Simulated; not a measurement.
Below is a relaxed structure of MgZn₃Te₄. The cell was found from a structure generator's guess, not taken from experiment.

All numbers below come from DFT PBE, scalar-relativistic, plane waves, PAW. Cutoff 420 eV, Γ-centred mesh, Gaussian smearing, no spin polarisation.

```cif
data_structure
_symmetry_space_group_name_H-M 'P 1'
_symmetry_Int_Tables_number 1
_cell_length_a 6.2646
_cell_length_b 6.2646
_cell_length_c 6.2646
_cell_angle_alpha 90.000
_cell_angle_beta 90.000
_cell_angle_gamma 90.000
_cell_volume 245.85
loop_
_atom_site_label
_atom_site_type_symbol
_atom_site_fract_x
_atom_site_fract_y
_atom_site_fract_z
_atom_site_occupancy
Mg1 Mg 0.00000 0.00000 0.00000 1
Zn1 Zn 0.00000 0.50000 0.50000 1
Zn2 Zn 0.50000 0.00000 0.50000 1
Zn3 Zn 0.50000 0.50000 0.00000 1
Te1 Te 0.25674 0.25674 0.74326 1
Te2 Te 0.25674 0.74326 0.25674 1
Te3 Te 0.74326 0.25674 0.25674 1
Te4 Te 0.74326 0.74326 0.74326 1
```

Energies over the elements count from the elements' standard structures at the same level, with no fitted energy shifts.

Task: Find its symmetry and describe it.

Result: P-43m (No. 215), with Mg and Zn ordered on zinc blende sites. Conventional cell: a = 6.265 Å. Mg has 4 Te at 2.79 Å; Zn is surrounded by 4 Te at 2.69 Å; around Te lie 3 Zn at 2.69 Å and 1 Mg at 2.79 Å.

Task: What is its formation energy per atom?

Result: −0.559 eV/atom. Whether it is stable depends on the other phases of the system, which aren't compared here.

Task: Is it a metal?

Result: No, the gap on the 6×6×6 mesh is 1.24 eV.

The last run used a 6×6×6 mesh for its 8-atom cell and Gaussian smearing of 0.02 eV. These runs have no spin–orbit coupling, which can matter for Te. Kohn–Sham gaps at this level usually fall short of measured ones. The missing spin–orbit coupling can work the other way here. The reference form of Te is held partly by dispersion forces, which this level lacks. A later test with randomly moved atoms came back to the same energy, though modes that don't fit the test's cell weren't probed.

Wall time of the runs with 8 atoms in the input, where recorded: PBE single point, 5.2 s; PBE cell relaxation (2 runs), 35 to 56 s each. They ran on one thread of Intel Xeon 6975P-C (Granite Rapids). Launch command: `dft run input.yaml --threads 1 --pin off --max-ram 2560MiB --backend cpu --events-out ev --progress --plain --runs-dir out`. This isn't a like-for-like benchmark. The hosts were shared with other jobs. The program was a development build.
